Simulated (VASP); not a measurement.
Crystal: TaBr5.

```xyz
12
Lattice="7.6000 0.0000 0.0000 -3.8000 6.5818 0.0000 0.0000 0.0000 7.2000" Properties=species:S:1:pos:R:3 pbc="T T T"
Ta    0.0000    4.3879    1.8000
Ta    3.8000    2.1939    5.4000
Br    0.0000    4.3879    6.5520
Br    0.0000    4.3879    4.2480
Br    2.1014    5.6011    1.8000
Br   -2.1014    5.6011    1.8000
Br    0.0000    1.9614    1.8000
Br    3.8000    2.1939    2.9520
Br    3.8000    2.1939    0.6480
Br    3.8000    4.6204    5.4000
Br    5.9014    0.9807    5.4000
Br    1.6986    0.9807    5.4000
```

The cell was built by a generator and needn't be a form met in nature.

| Quantity | Value |
| --- | --- |
| Program | VASP 6.6.1 |
| Task | relaxation of cell and atoms |
| Functional | PBE |
| Potentials or basis | VASP PAW PBE potentials, release 64 (Ta_pv, Br) |
| Cutoff | 520 eV |
| k mesh | 2 × 2 × 2 |
| Occupations | gaussian, width 0.15 eV |
| Spin | no spin polarisation |

At the start: pressure 9.0 GPa; volume 30.01 Å³/atom.

**Question.** Where does the relaxation end?

**Answer.** Over 23 steps the energy falls by 492.8 meV/atom and the volume is 45.81 Å³/atom (+52.6 %); space group P6_3/mmc (No. 194, to 0.05 Å).

Step by step:
```
step  energy change (eV)  largest force (eV/Å)  pressure (GPa)  volume (Å³)
   1              0.0000                5.9069            9.02       360.16
   2             -5.2020                1.2558           -1.87       452.12
   3             -5.1910                1.2176           -1.07       437.30
   4             -5.2066                1.1817           -1.50       443.72
   5             -5.2056                1.1009           -1.40       441.55
   6             -5.1992                1.1896           -1.22       439.43
   7             -5.4119                0.2553            2.59       426.13
   8             -5.4558                0.3418            1.31       430.07
   9             -5.5848                0.1157            0.69       443.41
  10             -5.6115                0.2114            0.62       448.04
  11             -5.6545                0.2610            0.53       457.41
  12             -5.7016                0.4599            0.31       476.52
  13             -5.7889                0.2817            0.14       489.90
  14             -5.8175                0.3098           -0.21       507.90
  15             -5.8382                0.2159            0.10       512.57
  16             -5.8490                0.2251            0.44       518.06
  17             -5.8754                0.2759            0.45       524.17
  18             -5.8868                0.2634            0.58       535.74
  19             -5.9069                0.1398            0.06       546.84
  20             -5.9069                0.1307            0.04       547.25
  21             -5.9118                0.0905            0.03       548.69
  22             -5.9122                0.2066           -0.11       550.59
  23             -5.9131                0.0573           -0.02       549.76
```

Final structure:
```xyz
12
Lattice="8.3317 0.0000 0.0000 -4.1659 7.2155 0.0000 0.0000 0.0000 9.1448" Properties=species:S:1:pos:R:3 pbc="T T T"
Ta    0.0000    4.8103    2.2862
Ta    4.1659    2.4052    6.8586
Br    0.0000    4.8103    8.9325
Br    0.0000    4.8103    4.7847
Br    2.1096    6.0283    2.2862
Br   -2.1096    6.0283    2.2862
Br    0.0000    2.3744    2.2862
Br    4.1659    2.4052    4.3601
Br    4.1659    2.4052    0.2123
Br    4.1659    4.8411    6.8586
Br    6.2755    1.1872    6.8586
Br    2.0563    1.1872    6.8586
```

Caveat: the k mesh is coarse (spacing up to 0.48 Å⁻¹), so the values aren't converged; the volume moved by over 15 % at a fixed basis, so the end points are rough.

Time and hardware: the PBE cell relaxation behind this (12 atoms in its input) needed 7.3 min of wall time on one MPI rank of Intel Xeon 6975P-C (Granite Rapids). The command was `mpirun -np 1 vasp_std > vasp.out`. The host was shared, so the time is rough.
